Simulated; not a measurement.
**A plane-wave run on LaPb₃**

Input file of the program:

```yaml
crystal:
  lattice:
    - [4.845377, 0.0, 0.0]
    - [0.0, 4.845377, 0.0]
    - [0.0, 0.0, 4.845377]
  atoms:
    - { symbol: La, position: [0.0, 0.0, 0.0] }
    - { symbol: Pb, position: [0.0, 0.5, 0.5] }
    - { symbol: Pb, position: [0.5, 0.0, 0.5] }
    - { symbol: Pb, position: [0.5, 0.5, 0.0] }
  symmetry: { tolerance: 0.0003 }
kpoints:
  mp_grid: { grid: [7, 7, 7], shift: [0, 0, 0] }
  band_path:
    path:
      - [0.0, 0.0, 0.0]
      - [0.0, 0.5, 0.0]
      - [0.5, 0.5, 0.0]
      - [0.0, 0.0, 0.0]
      - [0.5, 0.5, 0.5]
      - [0.0, 0.5, 0.0]
      - [0.5, 0.5, 0.5]
      - [0.5, 0.5, 0.0]
    npoints: 20
magnetization:
  spin_polarized: false
scf:
  occupations: { method: fermi_dirac }
  lower_state_search: "off"
  max_iter: 200
hamiltonian:
  pseudopotentials: { kind: paw }
  xc: pbe
basis:
  ecutwfc: 420
  fft_grid_basis: typed
output:
  forces: true
  stress: true
  eigenvalues: true
  bader: true
  populations: true
  elf: true
  write_potential: true
  volumetric_format: npy
  dos:
    e_range: [-12, 8]
    de: 0.05
    projected: { site_lists: { La: [La], Pb: [Pb] } }
  write_density: true
checkpoint:
  read: saved_state
```

Run as

```sh
dft run input.yaml --threads 1 --pin off --max-ram 2560MiB --backend cpu --events-out ev --progress --plain --runs-dir out
```

The saved state is an earlier solution for the same cell, perhaps on another mesh. 

Parts of the output:

```
La: projections on atomic orbitals take those of the free atom [Kr 4d10] 4f0 5s2 5p6 5d1 6s2, of charge +0.00 (hamiltonian.pseudopotentials.projection_atoms); the dataset's partial waves leave at most 1.9e-5 of an orbital's norm unspanned inside its sphere
Pseudopotentials: kind: paw
Pseudopotential: La, paw, valence charge 11, recommended cutoff 420 eV (normal), La.paw
Pseudopotential: Pb, paw, valence charge 14, recommended cutoff 420 eV (normal), Pb.paw
Functional definition: PBE
  exchange = pbe_x(kappa = kappa, mu = beta*pi^2/3)
  correlation = pbe_c(beta = beta)
Crystal: 4 atoms, lattice volume = 113.758 Å³
Basis set: ecut = 420 eV, 2205 PW (Γ), exchange–correlation on 72×72×72 points (8 copies of the dense FFT grid, shifted against one another)
Bands: 32, of which v1, the nominal top of the filled ones, is band 27 counted from 1 (26 counted from 0)
Symmetry: 48 space group operations
Space group: Pm-3m (ITA 221), of the structure as read, at distance tolerance 1.5e-3 Å
k-points: 20 of 343
Initial density: read from a saved state, or passed on in memory by an earlier SCF of this step, an earlier step, the calling program or the single point that the run made first
Functional: x = pbe(κ = 0.804, μ = 0.2195), c = pbe(β = 0.0667)
Free energy (F): -41971.0483 eV
Harris-Foulkes:  -41971.0483 eV  (|F-HF|=2.81e-8)
Internal energy: -41970.9854 eV  (E = F + TS)
E sigma→0 (E₀):  -41971.0168 eV
Entropy (-TS):   -0.0629 eV (-15.730 meV/atom)
Fermi energy:    12.7486 eV
--- Per-component energies (eV) ---
  E_band       = -65.5055
  E_kinetic    = 1067.2417
  E_local      = -3216.0969  (includes V_loc(G=0)·N_el)
  E_nonlocal   = 1145.4070
  E_hartree    = 1281.7881
  E_xc         = -802.8924
  E_vxc        = -547.3563  (∫ρ·V_xc dr)
  E_paw        = -36639.5854  (= ΣΔE_a)
  E_vpaw       = -1078.2742  (= ΣTr[D̂ρ^β])
  E_aug_tail   = 0.0001  (compensation charges beyond the density's cutoff)
  E_ewald      = -4806.8475
  E_smearing   = -0.0629  (= −TS)
--- Stress (GPa, compression-positive) ---
        4.6173       0.0000       0.0000
        0.0000       4.6173       0.0000
        0.0000       0.0000       4.6173
  P = ⅓ Tr σ = 4.6173 GPa (46.173 kbar)
--- Löwdin populations: 4 sites ---
  site symbol       q [e]
     0     La     10.9475
     1     Pb     13.9741
     2     Pb     13.9741
     3     Pb     13.9741
  spilling = 0.0025 (of n_electrons = 53.0000)
--- Bader charges: 4 sites ---
  site symbol  charge [e]  shift [e]
     0     La      1.1897     0.0000
     1     Pb     -0.3966     0.0000
     2     Pb     -0.3966     0.0000
     3     Pb     -0.3966     0.0000
```

Origin: a known structure type with other elements, at an estimated volume, so it need not be a known compound. Caveats: f levels without a U or exact exchange are poorly placed.

It took 22 s on 1 thread of Intel(R) Xeon(R) Platinum 8375C CPU @ 2.90GHz (Ice Lake) (shared host), peak memory 0.56 GiB, starting from a saved density.
